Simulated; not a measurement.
**LaSi2 (ThSi2 type): equation of state**

The task here is to estimate one member of a computed series from the others.

Program: an electronic-structure code. Level of theory: DFT r²SCAN, scalar-relativistic, plane waves, PAW. These are calculated values, not measurements.

2 further runs of the same task are left out: 2 that didn't finish.

## Starting point

It takes space group I4_1/amd (No. 141, tetragonal). The conventional cell has a = 4.368 Å, b = 4.368 Å, c = 13.735 Å, α = 90.00°, β = 90.00°, γ = 90.00°. La (site symmetry -4m2) is surrounded by 12 Si at 3.15 to 3.30 Å. Si (site symmetry 2mm) has 3 Si at 2.34 to 2.44 Å and 6 La at 3.15 to 3.30 Å as nearest neighbours.

Structure file:

```
CELL_PARAMETERS angstrom
-2.18381 2.18381 6.86727
2.18381 -2.18381 6.86727
2.18381 2.18381 -6.86727
ATOMIC_POSITIONS crystal
La 0.00000 0.00000 0.00000
La 0.75000 0.25000 0.50000
Si 0.41493 0.41493 0.00000
Si 0.16493 0.66493 0.50000
Si 0.33507 0.83507 0.50000
Si 0.58507 0.58507 0.00000
```

An earlier run at r²SCAN left this cell at 21.834 Å³/atom and 0.00 GPa (10×10×10 mesh).

Volume factors to run: 0.980, 1.020, 0.960, 1.040, 1.070.

Set-up of the first run:

input.yaml reads:

```yaml
crystal:
  lattice:
    - [-2.1691549795, 2.1691549795, 6.8211815594]
    - [2.1691549795, -2.1691549795, 6.8211815594]
    - [2.1691549795, 2.1691549795, -6.8211815594]
  atoms:
    - { symbol: La, position: [0.0, 0.0, 0.0] }
    - { symbol: La, position: [0.75, 0.25, 0.5] }
    - { symbol: Si, position: [0.4149257673, 0.4149257673, 0.0] }
    - { symbol: Si, position: [0.1649257673, 0.6649257673, 0.5] }
    - { symbol: Si, position: [0.3350742327, 0.8350742327, 0.5] }
    - { symbol: Si, position: [0.5850742327, 0.5850742327, 0.0] }
basis:
  ecutwfc: 500
  ecutrho_ratio: 4
kpoints:
  mp_grid: { grid: [10, 10, 10] }
hamiltonian:
  xc: r2scan
scf:
  occupations: { method: gaussian, width: 0.05 }
output:
  forces: true
  stress: true
  eigenvalues: true
relax:
  f_tol: 0.01
  max_steps: 40
  cell: { stress_tol: 0.1, fix: [volume] }
```

Run with:

```sh
dft run input.yaml --threads 4 --pin off --max-ram 8192MiB --backend cpu --events-out ev --progress --plain --runs-dir out
```

Among the steps run: At 0.980 of the relaxed volume; Volume × 1.020; Scaling the volume by 0.960; Volume × 1.040; Volume × 1.070.

One table of the session follows, with a row left open; its other results are not shown here.

```
volume (Å³/atom)  energy (meV/atom)  pressure (GPa)
          20.960               9.44            3.59
          21.397                  ?               ?
          21.834               0.00            0.00
          22.270               1.95           -1.46
          22.707               7.83           -2.82
          23.362              23.10           -4.57
```

**Question.** Estimate the row for volume (Å³/atom) = 21.397.

Worked estimate for «energy (meV/atom)». A straight line through the neighbours (20.960, 9.44) and (21.834, 0.00) gives 9.44 + (0.00 − 9.44) × (21.397 − 20.960) / (21.834 − 20.960) = 4.72; a parabola fitted to 3 rows on both sides gives 2.49.

**Answer.** energy (meV/atom): 2.30; pressure (GPa): 1.70. In «energy (meV/atom)» the line misses by +2.42 and the parabola by +0.19.

volume (Å³/atom), energy (meV/atom) and a bar:
```
    20.96        9.4 ############
    21.40        2.3 ###
    21.83        0.0 
    22.27        1.9 ###
    22.71        7.8 ##########
    23.36       23.1 ##############################
```

Wall times with 6 atoms in the input, where recorded: r2SCAN fixed-volume relaxation (5 runs), 65 to 81 s each; r2SCAN single point, 97 s. They ran on 4 threads of AMD EPYC 7R43 (Zen 3). Each time covers all that its run computed. The hosts were shared, so the times are rough. The program was a development build.
